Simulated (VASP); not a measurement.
Runs of VASP 6.6.1 on CuPt. The structure is tetragonal, space group P4/nmm (No. 129). Conventional cell: a = 2.773 Å, b = 2.773 Å, c = 7.196 Å, α = 90.00°, β = 90.00°, γ = 90.00°. Cu (site symmetry 4mm) has 8 Cu at 2.52 to 2.77 Å and 4 Pt at 2.65 Å as nearest neighbours. Around Pt (site symmetry 4mm) lie 4 Cu at 2.65 Å and 8 Pt at 2.77 to 2.84 Å. The cell was built by a generator and needn't be a form met in nature.

```csv
task,level,potentials or basis,cell,cutoff (eV),gap on the mesh (eV),pressure (GPa),relaxed volume (Å³/atom)
relaxation of cell and atoms,RPBE,"VASP PAW PBE potentials, release 64 (Cu, Pt)",relaxed,600,none,0.0,(a)
relaxation of cell and atoms,PW91,"VASP PAW PBE potentials, release 64 (Cu, Pt)",relaxed,600,none,0.0,13.94
relaxation of cell and atoms,LDA,"VASP PAW LDA potentials, release 64 (Cu, Pt)",relaxed,600,none,0.0,12.91
relaxation of cell and atoms,rev-vdW-DF2,"VASP PAW PBE potentials, release 64 (Cu, Pt)",relaxed,600,none,0.0,13.60
relaxation of cell and atoms,PBEsol,"VASP PAW PBE potentials, release 64 (Cu, Pt)",relaxed,600,none,0.0,13.24
relaxation of cell and atoms,optB88-vdW,"VASP PAW PBE potentials, release 64 (Cu, Pt)",relaxed,600,none,0.0,13.89
relaxation of cell and atoms,vdW-DF-cx,"VASP PAW PBE potentials, release 64 (Cu, Pt)",relaxed,600,none,0.0,(b)
```

Alike in all rows: no spin polarisation; k mesh 7 × 7 × 3; smearing fermi-dirac 0.05 eV.

**Question.** Estimate the missing entries.

**Answer.** (a) 14.20; (b) 13.37.

Caveats: the PAW data sets were made with another functional, which shifts forces and pressure a little (some runs).

A k mesh can miss the band edges, and the runs leave out spin-orbit coupling on Pt.

A gap of «none» marks a metal or a gap under the smearing width.

Not every run made on this cell is shown here.

Wall time of the runs with 4 atoms in the input: PW91 cell relaxation, 2.9 min; LDA cell relaxation, 4 min; RPBE cell relaxation, 4.1 min; PBEsol cell relaxation, 4.9 min; optB88-vdW cell relaxation, 8.4 min; vdW-DF-cx cell relaxation, 11 min; rev-vdW-DF2 cell relaxation, 16 min. They ran on one MPI rank of AMD EPYC 9R45 (Zen 5). Launch command: `mpirun -np 1 vasp_std > vasp.out`. The times give a sense of scale, and aren't a controlled comparison. The hosts were shared, so the times are rough.
